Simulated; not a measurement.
The calculation used DFT PBE, scalar-relativistic, plane waves, PAW. All cells share a 420 eV cutoff and Γ-centred k meshes spaced at most about 0.3 Å⁻¹ (about 0.25 or finer for metals, 2π included). Spin is collinear.

These are static total energies at zero pressure.

**Question.** Which of these relaxed structures of Zr₂Br₃Cl is the lowest in energy?
A.
(parallel moments up to 1.1 μB)
```xyz
6
Lattice="4.8441 0.0000 0.0000 0.0000 4.8441 0.0000 0.0000 0.0000 6.7570" Properties=species:S:1:pos:R:3 pbc="T T T"
Zr    2.4221    0.0000    5.3585
Zr    0.0000    2.4221    1.3985
Br    2.4221    0.0000    2.7225
Br    0.0000    2.4221    4.0345
Br    0.0000    0.0000    0.0000
Cl    2.4221    2.4221    0.0000
```

B.
(parallel moments up to 0.9 μB)
```xyz
6
Lattice="6.4737 0.0000 0.0000 -3.2368 5.6064 0.0000 0.0000 0.0000 4.2867" Properties=species:S:1:pos:R:3 pbc="T T T"
Zr    0.0000    3.7376    0.0000
Zr    3.2368    1.8688    0.0000
Br    3.2368    0.0000    2.1434
Br    1.6184    2.8032    2.1434
Br   -1.6184    2.8032    2.1434
Cl    0.0000    0.0000    0.0000
```

C.
(parallel moments up to 0.8 μB)
```xyz
6
Lattice="4.5660 0.0000 0.0000 -2.2830 3.9543 0.0000 0.0000 0.0000 9.5170" Properties=species:S:1:pos:R:3 pbc="T T T"
Zr    0.0000    2.6362    0.0000
Zr    2.2830    1.3181    4.7585
Br    2.2830    1.3181    7.4558
Br    2.2830    1.3181    2.0611
Br    0.0000    2.6362    4.7585
Cl    0.0000    0.0000    0.0000
```

**Answer.** C. The next of these, A, lies 43 meV/atom higher. Forms: C P-6m2; A P-4m2; B P6/mmm. Counting Br or Cl atoms around Zr (for each partner element, those within 1.25 times its shortest distance or 1.15 times the sum of covalent radii, where it is the nearest in units of that sum or under 1.3; a plus sign parts groups by distance over the sum of covalent radii; a slash parts the counts of unlike sites): C has Zr 5/3+6; A has Zr 5; B has Zr 6. All come from invented guesses.

The magnetic state reached may not be the lowest. Cells relaxed within their symmetry can be saddle points. Some candidate types were left out of the draw beforehand, so a known form may be missing.
